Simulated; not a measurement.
input.yaml

```yaml
crystal:
  lattice:
    - [-1.7918938975, 2.1821068269, 1.5984789042]
    - [2.1821068269, -1.7918938975, 1.5984789042]
    - [3.5942393413, 3.5942393413, -0.8838032093]
  atoms:
    - { symbol: Zr, position: [0.0416017403, 0.9583982597, 0.0] }
    - { symbol: Zr, position: [0.7083982597, 0.2916017403, 0.5] }
hamiltonian:
  xc: r2scan
  pseudopotentials:
    kind: paw_fr
    paw:
      Zr: "pseudopotentials/Zr.paw"
basis:
  ecutwfc: 500
  fft_grid_basis: typed
kpoints:
  mp_grid: { grid: [11, 11, 6], shift: [0, 0, 0] }
magnetization:
  noncollinear: true
  spin_orbit: true
scf:
  occupations: { method: fermi_dirac, width: 0.1 }
```

Output

```
Engine: dft, x86_64-unknown-linux-gnu
Pseudopotentials: kind: paw_fr
Pseudopotential: Zr, paw_fr, valence charge 12, recommended cutoff 500 eV (meta_gga) 
Functional definition: r2SCAN
  parameter k0 = 0.174
  parameter k1 = 0.065
  parameter a1 = 4.9479
  exchange = r2scan_x(k0 = k0, k1 = k1, a1 = a1)
  correlation = r2scan_c
non-collinear run that drives no moment, with spin-orbit: no starting moment large enough to seed its density (crystal.atoms[].spin), no starting occupations that ask for one, no magnetisation constraint and no magnetic field, so the semilocal B_xc is pinned to zero
Crystal: 2 atoms, lattice volume = 47.034 Å³
Basis set: ecut = 500 eV, 1177 PW (Γ), exchange–correlation on 96×96×160 points (64 copies of the dense FFT grid, shifted against one another)
Bands: 32, of which v1, the nominal top of the filled ones, is band 24 counted from 1 (23 counted from 0)
Symmetry: 4 space group operations + 4 with time reversal
Magnetic group: BNS 15.86 (UNI 93), of the structure as read, at distance tolerance 3.6e-5 Å
k-points: 204 of 726
Projection manifold: j_resolved (fully-relativistic pseudo-atomic orbitals)
Non-local potential: Zr, projectors of the file, l = 0: 3, l = 1: 4, l = 2: 4, l = 3: 4
PAW form: soft (Blöchl's): semilocal exchange-correlation on the pseudo side does not see the compensation charge
PAW frozen core: Zr, regenerated for the run's functional (the file was generated under x = pbe(κ = 0.804, μ = 0.2195149727645171), c = pbe(β = 0.06672455060314922))
PAW one-centre angular grid: Zr, 590 points (default); XC on 224 Gauss nodes
Initial density: superposition of atomic densities (chi_scale 0.1, normalization cell)
Initial wavefunctions: pseudopotential atomic-orbital guess
Functional: x = r2scan, c = r2scan; τ floored in thin density (d = 2e-4 eV/Å³)
iter 1 solved again at ethr=2.69e-3 eV; its pass at ethr=3.10e-3 eV (dr2=6.45e-1 eV) is discarded
SCF iter   1: F=—  HF=-8380.089343 eV  |F-HF|=—  |Δ(HF+E_count)|=         —  Δρ=3.30e-2  dr2=6.55e-1  dr2_τ=2.63e-3  dr2_m=0.00e0 (ungated)  ethr=2.69e-3  |M|=0.00e0 ∫|m|=0.00e0 μB  |m|>n=0.0e0 m-floor=0.0e0 τ_xc=0.0e0  β_m=0.30  ⟨swp⟩=1.0  Hψ=19875  notcnv=0
spin=Noncollinear: Kerker preconditioning applied to the charge; magnetization (m_x, m_y, m_z) channels mix plain (no charge-response kernel on spin).
SCF iter   2: F=—  HF=-8380.115666 eV  |F-HF|=—  |Δ(HF+E_count)|=   2.63e-2  Δρ=2.58e-2  dr2=3.95e-1  dr2_τ=1.23e-3  dr2_m=0.00e0 (ungated)  ethr=2.69e-3  |M|=0.00e0 ∫|m|=0.00e0 μB  |m|>n=0.0e0 m-floor=0.0e0 τ_xc=0.0e0  β_m=0.65  ⟨swp⟩=2.0  Hψ=3785  notcnv=0
SCF iter   3: F=—  HF=-8380.024714 eV  |F-HF|=—  |Δ(HF+E_count)|=   9.10e-2  Δρ=3.32e-3  dr2=3.22e-3  dr2_τ=3.24e-4  dr2_m=0.00e0 (ungated)  ethr=1.65e-3  |M|=0.00e0 ∫|m|=0.00e0 μB  |m|>n=0.0e0 m-floor=0.0e0 τ_xc=0.0e0  β_m=0.78  ⟨swp⟩=2.0  Hψ=6112  notcnv=0
SCF iter   4: F=—  HF=-8380.027217 eV  |F-HF|=—  |Δ(HF+E_count)|=   2.50e-3  Δρ=1.30e-3  dr2=7.30e-4  dr2_τ=4.59e-6  dr2_m=0.00e0 (ungated)  ethr=1.34e-5  |M|=0.00e0 ∫|m|=0.00e0 μB  |m|>n=0.0e0 m-floor=0.0e0 τ_xc=0.0e0  β_m=0.89  ⟨swp⟩=2.6  Hψ=6193  notcnv=0
SCF iter   5: F=—  HF=-8380.027465 eV  |F-HF|=—  |Δ(HF+E_count)|=   2.48e-4  Δρ=1.76e-4  dr2=1.23e-5  dr2_τ=5.30e-7  dr2_m=0.00e0 (ungated)  ethr=3.04e-6  |M|=0.00e0 ∫|m|=0.00e0 μB  |m|>n=0.0e0 m-floor=0.0e0 τ_xc=0.0e0  β_m=0.94  ⟨swp⟩=3.0  Hψ=5686  notcnv=0
SCF iter   6: F=—  HF=-8380.027481 eV  |F-HF|=—  |Δ(HF+E_count)|=   1.59e-5  Δρ=4.41e-5  dr2=1.01e-6  dr2_τ=2.97e-8  dr2_m=0.00e0 (ungated)  ethr=5.13e-8  |M|=0.00e0 ∫|m|=0.00e0 μB  |m|>n=0.0e0 m-floor=0.0e0 τ_xc=0.0e0  β_m=0.97  ⟨swp⟩=2.7  Hψ=5936  notcnv=0
SCF iter   7: F=-8380.027481 eV  HF=-8380.027481 eV  |F-HF|=3.51e-8  |Δ(HF+E_count)|=   3.88e-7  Δρ=1.18e-5  dr2=6.36e-8  dr2_τ=5.77e-10  dr2_m=0.00e0 (ungated)  ethr=4.17e-10  |M|=0.00e0 ∫|m|=0.00e0 μB  |m|>n=0.0e0 m-floor=0.0e0 τ_xc=0.0e0  ⟨swp⟩=3.0  Hψ=7367  notcnv=0
SCF 1 converged in 7 iterations: F = -8380.027481 eV  dr2 = 6.36e-8
SCF converged after 7 iterations
Magnetization: |M| = 0.0000 μB,  M = (+0.0000, +0.0000, +0.0000) μB
Absolute magnetization: 0.0000 μB (∫|m|)
  site 0: m = (+0.0000, +0.0000, +0.0000) μB, |m| = 0.0000 μB  (R = 1.31 Å)
  site 1: m = (+0.0000, +0.0000, +0.0000) μB, |m| = 0.0000 μB  (R = 1.31 Å)
Free energy (F): -8380.027481 eV
Harris-Foulkes:  -8380.027481 eV  (|F-HF|=3.51e-8)
Internal energy: -8379.966540 eV  (E = F + TS)
E sigma→0 (E₀):  -8379.997010 eV
Entropy (-TS):   -0.060941 eV (-30.471 meV/atom)
Fermi energy:    13.870911 eV
--- Per-component energies (eV) ---
  E_band       = -216.988987
  E_kinetic    = 662.823293
  E_local      = -1258.724250  (includes V_loc(G=0)·N_el)
  E_nonlocal   = 160.006661
  E_hartree    = 388.324504
  E_xc         = -310.061219
  E_vxc        = -420.236996  (∫ρ·V_xc dr)
  E_paw        = -5931.932451  (= ΣΔE_a)
  E_vpaw       = -162.291547  (= ΣTr[D̂ρ^β])
  E_aug_tail   = 0.000018  (compensation charges beyond the density's cutoff)
  E_vtau       = 24.790124  (kinetic-family band-sum trace: ∫τ·v_τ [+ j·A + Jᵃ·Aᵃ] dr)
  E_ewald      = -2090.073236
  E_core_change = -0.329860  (= ΣΔE_core)
  E_smearing   = -0.060941  (= −TS)
  E_closure    = -0.000000  (closes the sum)
  Σ components = -8380.027481   (vs F -8380.027481, Δ=0.00e0)
```

Command:

```sh
dft run input.yaml --threads 1 --pin off --max-ram 3584MiB --backend cpu --events-out ev --progress --plain --runs-dir out
```

On 1 thread of Intel(R) Xeon(R) Platinum 8259CL CPU @ 2.50GHz (Skylake/Cascade Lake) (shared host) this took about 99 s of wall time and 100 s of CPU time.
